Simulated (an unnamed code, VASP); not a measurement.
# Cross-check of C20N between VASP and the unnamed code, part 2 of 3

Aim: how closely do two programs agree when they are given the same cell, functional and k mesh? The cell is taken from a series of runs on this material, whose earlier steps may have relaxed, scaled, displaced or heated it; both programs get it as it stands.

VASP 6.6.1 and the unnamed code.

So far. Step 3 (VASP: single point, PBE, pair 1): The run ends at a pressure of 1.82 GPa, with forces up to 1.3 eV/Å.

## 5. The unnamed code: single point, PBE, pair 2

Level of this step: the unnamed code beside VASP: Kohn-Sham DFT, plane waves, PBE (unnamed code).

With cell and atoms fixed, the geometry can't cause a difference; cores, projectors, grids and the points listed under the comparison can.

The cell is taken from a series of runs on this material, whose earlier steps may have relaxed, scaled, displaced or heated it; both programs get it as it stands.

input.yaml

```yaml
crystal:
  lattice:
    - [7.14312472, 0.0, 0.0]
    - [0.0, 7.14312472, 0.0]
    - [0.0, 0.0, 7.14312472]
  atoms:
    - { symbol: C, position: [0.00029571755, 0.00059083617, -0.00018220404] }
    - { symbol: C, position: [0.00289392112, 0.25119168001, 0.25041456458] }
    - { symbol: C, position: [0.25088976945, 0.00318095994, 0.25042393257] }
    - { symbol: C, position: [0.25088044144, 0.25118836285, 0.00242678502] }
    - { symbol: C, position: [0.12630917738, 0.12659811672, 0.12584033496] }
    - { symbol: C, position: [0.12899811932, 0.37878689479, 0.37802627261] }
    - { symbol: C, position: [0.37850022223, 0.12928226138, 0.37802295678] }
    - { symbol: C, position: [0.37849463921, 0.37879172613, 0.12852289034] }
    - { symbol: C, position: [-0.00023169841, 8.724677e-05, 0.49911452364] }
    - { symbol: C, position: [-0.00083448903, 0.24972597182, 0.74982411273] }
    - { symbol: C, position: [0.2494191493, -0.0005367113, 0.74982244293] }
    - { symbol: C, position: [0.25280050095, 0.25309058431, 0.5055395538] }
    - { symbol: C, position: [0.12456324583, 0.12486383426, 0.625742373] }
    - { symbol: C, position: [0.12404162026, 0.37510447846, 0.87662565201] }
    - { symbol: C, position: [0.37480101392, 0.12435510898, 0.87660533254] }
    - { symbol: "N", position: [0.36728587837, 0.36759749034, 0.63719442871] }
    - { symbol: C, position: [-0.00022258267, 0.49988893522, -0.0006934173] }
    - { symbol: C, position: [-0.00082843743, 0.75059508914, 0.24895328739] }
    - { symbol: C, position: [0.25280311313, 0.50630568985, 0.25233390786] }
    - { symbol: C, position: [0.24943412162, 0.75059004405, -0.00130517222] }
    - { symbol: C, position: [0.12457253569, 0.62650711454, 0.12409656534] }
    - { symbol: C, position: [0.12403701399, 0.87738529168, 0.37434883179] }
    - { symbol: "N", position: [0.36727446509, 0.63799376377, 0.36679719798] }
    - { symbol: C, position: [0.37481457748, 0.87738548428, 0.12356908295] }
    - { symbol: C, position: [0.00081792909, 0.50047032578, 0.4997059794] }
    - { symbol: C, position: [0.00114072235, 0.74959290604, 0.74881761197] }
    - { symbol: C, position: [0.25050635413, 0.49518984543, 0.75007421642] }
    - { symbol: C, position: [0.25050804254, 0.75083834729, 0.4944414761] }
    - { symbol: C, position: [0.12755731209, 0.62321276521, 0.62245688222] }
    - { symbol: C, position: [0.12493973827, 0.8752131882, 0.87444993437] }
    - { symbol: C, position: [0.37504308863, 0.62337895446, 0.87390325198] }
    - { symbol: C, position: [0.37503696921, 0.87468387074, 0.62261469549] }
    - { symbol: C, position: [0.49958049302, 8.514462e-05, -0.00069980719] }
    - { symbol: C, position: [0.50600125774, 0.25309045714, 0.25231795135] }
    - { symbol: C, position: [0.75029130176, -0.00053739592, 0.24894787164] }
    - { symbol: C, position: [0.75029966297, 0.249720117, -0.00130997] }
    - { symbol: C, position: [0.6262033536, 0.12486211498, 0.12408787772] }
    - { symbol: "N", position: [0.63765300699, 0.36759913709, 0.36682328604] }
    - { symbol: C, position: [0.87707548659, 0.12435452763, 0.37433702302] }
    - { symbol: C, position: [0.87708820297, 0.37511268424, 0.12357273571] }
    - { symbol: C, position: [0.5001813892, 0.00111513697, 0.49970067227] }
    - { symbol: C, position: [0.49490340441, 0.25081682684, 0.75006202139] }
    - { symbol: C, position: [0.74929378061, 0.00143297129, 0.74882341313] }
    - { symbol: C, position: [0.7505404527, 0.2508083035, 0.49443840033] }
    - { symbol: C, position: [0.62292170149, 0.12784860968, 0.6224473769] }
    - { symbol: C, position: [0.62309501021, 0.37533514933, 0.87391315631] }
    - { symbol: C, position: [0.8749126179, 0.12523811623, 0.87443842303] }
    - { symbol: C, position: [0.87438730343, 0.37534073348, 0.62262180895] }
    - { symbol: C, position: [0.50018245027, 0.50046730756, 0.00034215223] }
    - { symbol: C, position: [0.49490536923, 0.75084125171, 0.25003233387] }
    - { symbol: C, position: [0.7505424723, 0.49519453005, 0.25003337657] }
    - { symbol: C, position: [0.7492917637, 0.74959174473, 0.00066972452] }
    - { symbol: C, position: [0.62292486328, 0.62321227523, 0.12708612417] }
    - { symbol: C, position: [0.62309285448, 0.87467840839, 0.37455767614] }
    - { symbol: C, position: [0.87438137248, 0.62338105096, 0.37456263088] }
    - { symbol: C, position: [0.87491961283, 0.87521919734, 0.12446360893] }
    - { symbol: C, position: [0.49689799156, 0.7490950906, 0.74832423719] }
    - { symbol: C, position: [0.74881359877, 0.49720612783, 0.74834272322] }
    - { symbol: C, position: [0.74880571981, 0.74909717897, 0.49643073348] }
    - { symbol: C, position: [0.63985661093, 0.64013834322, 0.63937678354] }
    - { symbol: C, position: [0.62477419394, 0.87605507198, 0.87529309413] }
    - { symbol: C, position: [0.87575826977, 0.6250807198, 0.87528779413] }
    - { symbol: C, position: [0.87576148688, 0.87606125196, 0.62430563596] }
  host:
    repeats: [2, 2, 2]
    atoms:
      - { symbol: C, position: [0.0, 0.0, 0.0] }
      - { symbol: C, position: [0.0, 0.5, 0.5] }
      # ... 6 more atoms of the perfect host
basis:
  ecutwfc: 420
  xc_grid: 2
hamiltonian:
  xc: pbe
kpoints:
  mp_grid: { grid: [1, 1, 1] }
magnetization:
  spin_polarized: true
  initial_magnetization: 1
  spin_locking: { lock_magnetization: hard }
scf:
  occupations: { method: fermi_dirac, width: 0.01 }
  max_iter: 80
output:
  forces: true
  charged_corrections:
    epsilon: 5.85
    static_epsilon: 5.85
    defect_position: [0.5, 0.5, 0.5]
checkpoint:
  read: "../q0_M1.relax_smeared.run"
  write: "../cc0.q0_M1.l2.run"
  compress: false
  write_wavefunctions: false
  write_every: 100000
```

Run with:

```bash
$ dft run input.yaml --threads 4 --pin off --max-ram 8478MiB --backend cpu --events-out ev --progress --plain --runs-dir out
```

Output:

```text
[...]
Free energy (F): -16190.282908 eV
[...]
Internal energy: -16190.282908 eV  (E = F + TS)
E sigma→0 (E₀):  -16190.282908 eV
Fermi energy:    14.915221 (↑ 15.653332, ↓ 14.496889) eV
[...]
--- Forces (eV/Å), atoms counted from 1 ---
  atom   1  C     -0.01888290    -0.01870355    -0.01888290
  atom   2  C     -0.00176713     0.01083840     0.01290730
  atom   3  C      0.01124717    -0.00031825     0.01124717
  atom   4  C      0.01290730     0.01083840    -0.00176713
  atom   5  C     -0.02182714    -0.02014231    -0.02182714
  atom   6  C      0.07968079    -0.04984278    -0.05034062
  atom   7  C     -0.05109586     0.08176258    -0.05109586
  atom   8  C     -0.05034062    -0.04984278     0.07968079
[...]
atom  60  C     -0.32656354    -0.32356980    -0.32656354
  atom  61  C     -0.47515017     0.14804058     0.14683752
  atom  62  C      0.14895094    -0.47480690     0.14895094
  atom  63  C      0.14683752     0.14804058    -0.47515017
  max |Σ_I F_I| component: 8.04e-5 eV/Å
--- Band table (eV) ---
[...]
```

Run time: 6.6 s. Hardware: 4 threads of Arm Neoverse V2, shared host; peak memory 0.64 GiB.

## 6. VASP: single point, PBE, pair 2

The same cell, functional, mesh and smearing now go to VASP, with its own data sets.

INCAR

```
SYSTEM = C20N
PREC = Accurate
ENCUT = 520
EDIFF = 1E-06
NELM = 200
ISMEAR = -1
SIGMA = 0.01
LREAL = Auto
ALGO = Normal
GGA = PE
NBANDS = 176
ISPIN = 2
MAGMOM = 0 0 0 0 0 0 0 0 0.01 -0 -0 0 0 0 0 0.01 -0 0 -0 0 0 0 -0 -0 -0 -0 0 0 0.01 0.01 0.01 0 -0 -0 0 0 0 -0 -0 -0 -0 0 0.01 0 0.01 -0 -0 -0 -0 0 0.01 0.01 0 -0.01 -0.01 -0.01 0.32 0.03 0.03 0.03 0.02 0.02 0.02
LORBIT = 11
LWAVE = .FALSE.
LCHARG = .FALSE.
ISIF = 2
NUPDOWN = 1
LASPH = .TRUE.
GGA_COMPAT = .FALSE.
NCORE = 2
```

POSCAR

```
C20N
1.0
    7.1431247189      0.0000000000      0.0000000000
    0.0000000000      7.1431247189      0.0000000000
    0.0000000000      0.0000000000      7.1431247189
C N
60 3
Direct
    0.0002832231      0.0005964818      0.9998246448
    0.0028823285      0.2511931570      0.2504213201
    0.2508798984      0.0031955872      0.2504213201
    0.2508798984      0.2511931570      0.0024237502
    0.1262976496      0.1266109083      0.1258390713
    0.1289828635      0.3787988172      0.3780269802
    0.3784855585      0.1292961222      0.3780269802
    0.3784855585      0.3787988172      0.1285242852
    0.9997692542      0.0000825129      0.4991178455
    0.9991564106      0.2497284517      0.7498269705
    0.2494151930      0.9994696693      0.7498269705
    0.2527878590      0.2531011177      0.5055386953
    0.1245561355      0.1248693942      0.6257408086
    0.1240367881      0.3751148000      0.8766174366
    0.3748015414      0.1243500468      0.8766174366
    0.9997692542      0.4998896825      0.9993106759
    0.9991564106      0.7505988075      0.2489566147
    0.2527878590      0.5063105323      0.2523292807
    0.2494151930      0.7505988075      0.9986978323
    0.1245561355      0.6265126456      0.1240975572
    0.1240367881      0.8773892736      0.3743429631
    0.3748015414      0.8773892736      0.1235782098
    0.0008068460      0.5004797193      0.4997078823
    0.0011295793      0.7495969019      0.7488250649
    0.2504993128      0.4952072028      0.7500729885
    0.2504993128      0.7508448255      0.4944353658
    0.1275457885      0.6232243426      0.6224525056
    0.1249289277      0.8752205275      0.8744486905
    0.3750278145      0.6233924277      0.8739144221
    0.3750278145      0.8746862591      0.6226205907
    0.4995764238      0.0000825129      0.9993106759
    0.5059972736      0.2531011177      0.2523292807
    0.7502855488      0.9994696693      0.2489566147
    0.7502855488      0.2497284517      0.9986978323
    0.6261993869      0.1248693942      0.1240975572
    0.8770760149      0.1243500468      0.3743429630
    0.8770760149      0.3751148000      0.1235782098
    0.5001664606      0.0011201047      0.4997078823
    0.4948939441      0.2508125715      0.7500729885
    0.7492836432      0.0014428380      0.7488250649
    0.7505315668      0.2508125715      0.4944353658
    0.6229110839      0.1278590472      0.6224525056
    0.6230791690      0.3753410732      0.8739144221
    0.8749072688      0.1252421864      0.8744486905
    0.8743730004      0.3753410732      0.6226205907
    0.5001664606      0.5004797193      0.0003482677
    0.4948939441      0.7508448255      0.2500407345
    0.7505315668      0.4952072028      0.2500407345
    0.7492836432      0.7495969019      0.0006710010
    0.6229110839      0.6232243426      0.1270872102
    0.6230791690      0.8746862591      0.3745692362
    0.8743730004      0.6233924277      0.3745692362
    0.8749072688      0.8752205275      0.1244703494
    0.4968933908      0.7491081233      0.7483362863
    0.7487948646      0.4972066495      0.7483362863
    0.7487948646      0.7491081233      0.4964348125
    0.6398390191      0.6401522778      0.6393804408
    0.6247686231      0.8760645267      0.8752926897
    0.8757512680      0.6250818818      0.8752926897
    0.8757512680      0.8760645267      0.6243100448
    0.3672780157      0.3675912744      0.6372035947
    0.3672780157      0.6379754317      0.3668194374
    0.6376621730      0.3675912744      0.3668194374
```

KPOINTS

```
Automatic mesh
0
Gamma
1 1 1
0 0 0
```

Potentials, in the order of the species: C and N (PBE family, release 64).

Run with:

```bash
$ mpirun -np 8 vasp_gam
```

Output:

```text
[... set-up lines as in an earlier step ...]
 entering main loop
       N       E                     dE             d eps       ncg     rms          rms(c)
DAV:   1     0.190843366841E+04    0.19084E+04   -0.15555E+05   704   0.151E+03
DAV:   2    -0.401024111552E+03   -0.23095E+04   -0.21356E+04   944   0.349E+02
DAV:   3    -0.576552764584E+03   -0.17553E+03   -0.17292E+03   880   0.930E+01
DAV:   4    -0.580708989142E+03   -0.41562E+01   -0.41287E+01   864   0.153E+01
[...]
DAV:  14    -0.560533385722E+03   -0.30009E-04   -0.20644E-05   824   0.133E-02    0.120E-02
DAV:  15    -0.560533393106E+03   -0.73840E-05   -0.74139E-06   808   0.809E-03    0.430E-03
DAV:  16    -0.560533393335E+03   -0.22869E-06   -0.11815E-06   496   0.314E-03
   1 F= -.56053339E+03 E0= -.56053339E+03  d E =-.491783E-13  mag=     1.0000
```

OUTCAR, selected parts (step 6):

```text
  FREE ENERGIE OF THE ION-ELECTRON SYSTEM (eV)
  ---------------------------------------------------
  free  energy   TOTEN  =      -560.5333933346 eV

  energy  without entropy=     -560.5333933346  energy(sigma->0) =     -560.53339333

 magnetization (x)
# of ion       s       p       d       tot
------------------------------------------
    1        0.000   0.001   0.000   0.001
    2        0.000   0.000   0.000   0.000
    3        0.000   0.000   0.000   0.000
    4        0.000   0.000   0.000   0.000
    5        0.000   0.001   0.000   0.001
    6        0.000   0.001   0.000   0.001
    7        0.000   0.001   0.000   0.001
    8        0.000   0.001   0.000   0.001
    9        0.000   0.006   0.000   0.007
   10       -0.000  -0.001   0.000  -0.001
   11       -0.000  -0.001   0.000  -0.001
   12        0.000   0.003   0.000   0.003
   13        0.000   0.005   0.000   0.006
[...]
--------------------------------------------------
tot          0.060   0.579   0.000   0.639

[... 1 part as in an earlier step ...]
```

The run ends at a pressure of 1.50 GPa, with forces up to 1.2 eV/Å.

## 7. Differences

Compared:

```tsv
quantity	unnamed code	VASP	difference
total moment, fixed by the input (μB)	1.00	1.00	0.00
moment on C57 (μB)	0.32	0.42	-0.10
```

Forces on 8 of the 63 atoms, those with the largest forces and the largest differences (eV/Å; atoms numbered as in POSCAR):

```tsv
atom	unnamed code x, y, z	VASP x, y, z
C18	0.018, 0.230, 0.018	0.024, 0.216, 0.024
C54	1.219, -0.165, -0.165	1.203, -0.163, -0.163
C55	-0.167, 1.217, -0.167	-0.163, 1.203, -0.163
C56	-0.165, -0.165, 1.219	-0.163, -0.163, 1.203
C57	-0.327, -0.324, -0.327	-0.334, -0.334, -0.334
C58	-0.475, 0.148, 0.147	-0.485, 0.146, 0.146
C59	0.149, -0.475, 0.149	0.146, -0.485, 0.146
C60	0.147, 0.148, -0.475	0.146, 0.146, -0.485
```

The forces differ by 6.1 meV/Å r.m.s., which is 3.0 % of the r.m.s. force of 0.201 eV/Å (both taken over all components).

## 8. The unnamed code: single point, PBE, pair 3

With cell and atoms fixed, the geometry can't cause a difference; cores, projectors, grids and the points listed under the comparison can.

The cell is taken from a series of runs on this material, whose earlier steps may have relaxed, scaled, displaced or heated it; both programs get it as it stands.

input.yaml

```yaml
crystal:
  lattice:
    - [7.14312472, 0.0, 0.0]
    - [0.0, 7.14312472, 0.0]
    - [0.0, 0.0, 7.14312472]
  atoms:
    - { symbol: C, position: [8.047909e-05, 0.00038020434, -0.00038983833] }
    - { symbol: C, position: [0.00205023639, 0.25114038181, 0.25037251724] }
    - { symbol: C, position: [0.25084298361, 0.00234964543, 0.25037078638] }
    - { symbol: C, position: [0.2508452851, 0.25114202765, 0.00157682058] }
    - { symbol: C, position: [0.12573618859, 0.1260365472, 0.12526355519] }
    - { symbol: C, position: [0.12842459139, 0.37822356572, 0.37745151936] }
    - { symbol: C, position: [0.37792170936, 0.12872662061, 0.37745162143] }
    - { symbol: C, position: [0.37792377902, 0.37822252572, 0.12795321657] }
    - { symbol: C, position: [0.00140721507, 0.00170084233, 0.50054180431] }
    - { symbol: C, position: [-0.00131169177, 0.2512379171, 0.74880608781] }
    - { symbol: C, position: [0.25094077527, -0.00101366112, 0.7488066324] }
    - { symbol: C, position: [0.25166701631, 0.25196704647, 0.50581362367] }
    - { symbol: C, position: [0.12432468424, 0.1246227179, 0.62405678026] }
    - { symbol: C, position: [0.12414126032, 0.37655960757, 0.87604824923] }
    - { symbol: C, position: [0.37626215964, 0.12443609383, 0.87605296492] }
    - { symbol: "N", position: [0.36264975965, 0.36294369351, 0.63648553619] }
    - { symbol: C, position: [0.00140334494, 0.50131172655, 0.00093175709] }
    - { symbol: C, position: [-0.00131210745, 0.74957652841, 0.25046921981] }
    - { symbol: C, position: [0.2516661121, 0.50658373964, 0.25119325084] }
    - { symbol: C, position: [0.25093752615, 0.74957761561, -0.00178358026] }
    - { symbol: C, position: [0.12432187076, 0.62482882005, 0.12385110035] }
    - { symbol: C, position: [0.1241436317, 0.87682014105, 0.37578651739] }
    - { symbol: "N", position: [0.36265203552, 0.63724655891, 0.36218073812] }
    - { symbol: C, position: [0.37625943438, 0.87682046595, 0.12367059158] }
    - { symbol: C, position: [-0.00041658575, 0.5008902558, 0.50011857631] }
    - { symbol: C, position: [0.00202854734, 0.75030865995, 0.74953793955] }
    - { symbol: C, position: [0.25201477129, 0.49524881201, 0.74832054772] }
    - { symbol: C, position: [0.25201546816, 0.74909078693, 0.49447382881] }
    - { symbol: C, position: [0.128734663, 0.62283935707, 0.62206491728] }
    - { symbol: C, position: [0.12612423589, 0.87483679855, 0.87406525231] }
    - { symbol: C, position: [0.37781083523, 0.62401534196, 0.87209459486] }
    - { symbol: C, position: [0.37781328667, 0.87286097372, 0.62324381484] }
    - { symbol: C, position: [0.50101575654, 0.00170083063, 0.00093399314] }
    - { symbol: C, position: [0.50628706295, 0.251966626, 0.25119680444] }
    - { symbol: C, position: [0.74928004757, -0.00101369943, 0.2504701946] }
    - { symbol: C, position: [0.74927765661, 0.25123948255, -0.00178397467] }
    - { symbol: C, position: [0.62453256846, 0.12462298431, 0.12385328416] }
    - { symbol: "N", position: [0.6369580332, 0.36294546468, 0.36217573344] }
    - { symbol: C, position: [0.87652518167, 0.12443654568, 0.37578914644] }
    - { symbol: C, position: [0.87652228203, 0.37655808454, 0.1236693408] }
    - { symbol: C, position: [0.50058883897, -0.00011707547, 0.50012011625] }
    - { symbol: C, position: [0.49494753572, 0.25230944122, 0.74832310162] }
    - { symbol: C, position: [0.75000887227, 0.00232733027, 0.74953703368] }
    - { symbol: C, position: [0.74879180596, 0.25231228887, 0.49447439089] }
    - { symbol: C, position: [0.62253803662, 0.12903302882, 0.62206679958] }
    - { symbol: C, position: [0.62371339188, 0.37811158862, 0.87209158847] }
    - { symbol: C, position: [0.87453856402, 0.12642352589, 0.87406630415] }
    - { symbol: C, position: [0.87256146099, 0.37811009217, 0.62324214044] }
    - { symbol: C, position: [0.50058871546, 0.50089178977, -0.00088701193] }
    - { symbol: C, position: [0.49494705511, 0.74909103485, 0.25154366034] }
    - { symbol: C, position: [0.7487924729, 0.49524896017, 0.25154349756] }
    - { symbol: C, position: [0.75000849756, 0.75030896669, 0.00155715406] }
    - { symbol: C, position: [0.62253713155, 0.62283928582, 0.12826236] }
    - { symbol: C, position: [0.62371336478, 0.87286186413, 0.37734340819] }
    - { symbol: C, position: [0.87256344156, 0.62401457493, 0.37734137156] }
    - { symbol: C, position: [0.87453792106, 0.87483504243, 0.12565445196] }
    - { symbol: C, position: [0.50684708378, 0.74833922277, 0.74756840563] }
    - { symbol: C, position: [0.74803759303, 0.50714262571, 0.74756463565] }
    - { symbol: C, position: [0.74803778544, 0.7483376278, 0.50637233693] }
    - { symbol: C, position: [0.63549300097, 0.63579778158, 0.63502256527] }
    - { symbol: C, position: [0.62422222971, 0.87780971259, 0.87703907692] }
    - { symbol: C, position: [0.8775065125, 0.62451974788, 0.87703500866] }
    - { symbol: C, position: [0.87750993208, 0.87780640286, 0.62374859881] }
  host:
    repeats: [2, 2, 2]
    atoms:
      - { symbol: C, position: [0.0, 0.0, 0.0] }
      - { symbol: C, position: [0.0, 0.5, 0.5] }
      # ... 6 more atoms of the perfect host
basis:
  ecutwfc: 420
  xc_grid: 2
hamiltonian:
  xc: pbe
kpoints:
  mp_grid: { grid: [1, 1, 1] }
magnetization:
  spin_polarized: true
  initial_magnetization: 1
  spin_locking: { lock_magnetization: hard }
scf:
  occupations: { method: fermi_dirac, width: 0.01 }
  max_iter: 80
output:
  forces: true
  charged_corrections:
    epsilon: 5.85
    static_epsilon: 5.85
    defect_position: [0.5, 0.5, 0.5]
checkpoint:
  read: "../q0_M1.relax_smeared.run"
  write: "../cc0.q0_M1.lm0.5.run"
  compress: false
  write_wavefunctions: false
  write_every: 100000
```

Run with:

```bash
$ dft run input.yaml --threads 4 --pin off --max-ram 8478MiB --backend cpu --events-out ev --progress --plain --runs-dir out
```

Output:

```text
[...]
Free energy (F): -16190.166513 eV
[...]
Internal energy: -16190.166513 eV  (E = F + TS)
E sigma→0 (E₀):  -16190.166513 eV
Fermi energy:    14.505146 (↑ 15.530518, ↓ 14.275193) eV
[...]
--- Forces (eV/Å), atoms counted from 1 ---
  atom   1  C      0.02734931     0.02734931     0.02734931
  atom   2  C      0.00035558    -0.01903484    -0.01903484
  atom   3  C     -0.01903484     0.00035558    -0.01903484
  atom   4  C     -0.01903484    -0.01903484     0.00035558
  atom   5  C      0.03379252     0.03379252     0.03379252
  atom   6  C     -0.12244161     0.06969948     0.06969948
  atom   7  C      0.06969948    -0.12244161     0.06969948
  atom   8  C      0.06969948     0.06969948    -0.12244161
[...]
atom  60  C      0.49606034     0.49606034     0.49606034
  atom  61  C      0.72361870    -0.22720715    -0.22720715
  atom  62  C     -0.22720715     0.72361870    -0.22720715
  atom  63  C     -0.22720715    -0.22720715     0.72361870
  max |Σ_I F_I| component: 4.39e-6 eV/Å
--- Band table (eV) ---
[...]
```

Elapsed: 6.9 s, on 4 threads of Arm Neoverse V2, shared host; peak memory 0.64 GiB.

[end of part 2 of 3]

[Lines on the potential files, build, host, timing and source positions are cut from VASP's logs without a mark.]

[Logs are printed without paths, hosts, clocks, repeated set-up lines and the standing remarks that a program may print on its own settings, such as how far it seeks lower states.]

[Hosts, paths, dates, database ids (printed as entryN), source tags and the programs' standing remarks are cut or masked in the printed files.]

[VASP runs that did not converge can be left out without a line of their own.]
